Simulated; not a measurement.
**What moves the gap on the k mesh of CuI?**

```yaml
crystal:
  lattice:
    - [0.00000, 3.03952, 3.03952]
    - [3.03952, 0.00000, 3.03952]
    - [3.03952, 3.03952, 0.00000]
  atoms:
    - { symbol: Cu, position: [0.00000, 0.00000, 0.00000] }
    - { symbol: I, position: [0.25000, 0.25000, 0.25000] }
```

Atom numbers follow the list: Cu1, I2.

The cell was built from the zincblende type and relaxed in the same program, and has space group F-43m; it needn't be a known or the stable phase.

All numbers below come from an electronic-structure code, DFT, PBE, all-electron LAPW, scalar-relativistic.

The runs use a Γ-centred 12×12×12 k mesh, Fermi–Dirac smearing of 0.05 eV, basis error target 1 meV/atom, no spin polarisation.

Spin–orbit coupling is off unless a change turns it on.

Spin–orbit coupling changes the gaps of such heavy atoms strongly.

In this reference run the gap on the k mesh is 1.10 eV. Each change below is made alone, on the same k mesh, with fractional coordinates held unless an atom is moved; x, y and z are the Cartesian axes.

Q: One change shifts the gap on the k mesh by -0.11 eV. Which?
A. volume scaled by 1.02
B. functional pbesol
C. volume scaled by 0.9405
D. functional r2scan
E. no relativity
F. spin-orbit coupling on

A: B. The others give: volume scaled by 1.02, -0.05 eV; spin-orbit coupling on, -0.15 eV; volume scaled by 0.9405, +0.17 eV; no relativity, +0.98 eV; functional r2scan, +0.49 eV.

Run times: 7 timed runs behind this (inputs of 2 atoms) took 44 s to 5.1 min of wall time each (median 49 s), on one thread (processor not recorded). The program was a development build.
